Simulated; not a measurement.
# HgBi2S4 single point

Input file of the program:

```yaml
crystal:
  lattice:
    - [0.0, 6.003409, 0.0]
    - [6.003409, 0.0, 0.0]
    - [3.001705, 3.001705, -5.567504]
  atoms:
    - { symbol: S, position: [0.37, 0.38, 0.74] }
    - { symbol: S, position: [0.62, 0.11, 0.26] }
    - { symbol: S, position: [0.89, 0.88, 0.74] }
    - { symbol: S, position: [0.12, 0.63, 0.26] }
    - { symbol: Hg, position: [0.5, 0.5, 0.0] }
    - { symbol: Bi, position: [0.75, 0.25, 0.5] }
    - { symbol: Bi, position: [0.0, 0.0, 0.0] }
  symmetry: { tolerance: 0.0003 }
kpoints:
  mp_grid: { grid: [5, 5, 5], shift: [0, 0, 0] }
  band_path:
    path:
      - [0.0, 0.0, 0.0]
      - [0.5, -0.5, 0.0]
      - [0.5, -0.5, 0.25]
      - [0.0, -0.5, 0.0]
      - [0.0, 0.0, 0.0]
      - [0.0, 0.0, 0.5]
      - [0.0, -0.35466012, 0.32266994]
      - [0.0, -0.64533988, -0.32266994]
      - [0.0, 0.0, 0.0]
      - [0.5, -0.5, 0.0]
      - [0.35466012, -0.64533988, -0.14533988]
    npoints: 6
magnetization:
  spin_polarized: false
scf:
  occupations: { method: gaussian, width: 0.0349 }
  lower_state_search: "off"
  max_iter: 200
hamiltonian:
  pseudopotentials: { kind: paw }
  xc: pbe
basis:
  ecutwfc: 420
  fft_grid_basis: typed
output:
  forces: true
  stress: true
  eigenvalues: true
  bader: true
  populations: true
  elf: true
  write_potential: true
  volumetric_format: npy
  dos:
    e_range: [-12, 8]
    de: 0.05
    projected: { site_lists: { Bi: [Bi], Hg: [Hg], S: [S] } }
checkpoint:
  read: saved_state
```

The run starts from an earlier solution of this cell. 

Excerpt of what it printed:

```
SCF iter   1: F=—  Δρ=3.41e-4  dr2=2.12e-4
SCF iter   2: F=—  Δρ=1.67e-4  dr2=3.66e-5
SCF iter   3: F=—  Δρ=4.82e-5  dr2=4.66e-6
SCF iter   4: F=—  Δρ=1.34e-5  dr2=4.10e-7
SCF iter   5: F=-42214.3339 eV  Δρ=4.73e-6  dr2=5.21e-8
Free energy (F): -42214.3339 eV
Harris-Foulkes:  -42214.3339 eV  (|F-HF|=1.15e-7)
Internal energy: -42214.3339 eV  (E = F + TS)
E sigma→0 (E₀):  -42214.3339 eV
Fermi energy:    7.3059 eV
--- Per-component energies (eV) ---
  E_band       = -842.8986
  E_kinetic    = 1641.6347
  E_local      = -8061.1637  (includes V_loc(G=0)·N_el)
  E_nonlocal   = 1313.1313
  E_hartree    = 3099.0735
  E_xc         = -915.9661
  E_vxc        = -905.5504  (∫ρ·V_xc dr)
  E_paw        = -33669.3549  (= ΣΔE_a)
  E_vpaw       = -1029.0985  (= ΣTr[D̂ρ^β])
  E_aug_tail   = 0.0000  (compensation charges beyond the density's cutoff)
  E_ewald      = -5621.6889
  E_smearing   =  0.0000  (= −TS)
--- Forces (eV/Å), atoms counted from 1 ---
  atom   1  S      1.9490    -0.0022     0.1284
  atom   2  S     -0.0022    -1.9490    -0.1284
  atom   3  S     -1.9490     0.0022     0.1284
  atom   4  S      0.0022     1.9490    -0.1284
  atom   5  Hg     0.0000     0.0000     0.0000
  atom   6  Bi     0.0000     0.0000     0.0000
  atom   7  Bi     0.0000     0.0000     0.0000
--- Stress (GPa, compression-positive) ---
       10.1030       0.0000       0.0000
        0.0000      10.1030       0.0000
        0.0000       0.0000       9.6781
  P = ⅓ Tr σ = 9.9614 GPa (99.614 kbar)
--- Löwdin populations: 7 sites ---
  site symbol       q [e]
     0      S      6.5562
     1      S      6.5562
     2      S      6.5562
     3      S      6.5562
     4     Hg     18.9250
     5     Bi     14.1895
     6     Bi     14.1600
  spilling = 0.0068 (of n_electrons = 74.0000)
--- Bader charges: 7 sites ---
  site symbol  charge [e]  shift [e]
     0      S     -0.7576     0.0021
     1      S     -0.7576     0.0021
     2      S     -0.7576     0.0021
     3      S     -0.7576     0.0021
     4     Hg      0.5071     0.0016
     5     Bi      1.2547     0.0032
     6     Bi      1.2686     0.0035
```

Absolute energies hang on the potentials; compare differences alone.

Origin: a known structure type with other elements, at an estimated volume, so it need not be a known compound. Caveats: atoms or cell far from equilibrium.

Timing: the run behind this (7 atoms in its input) took 1.8 min of wall time on one thread (processor not recorded). The program was a development build.
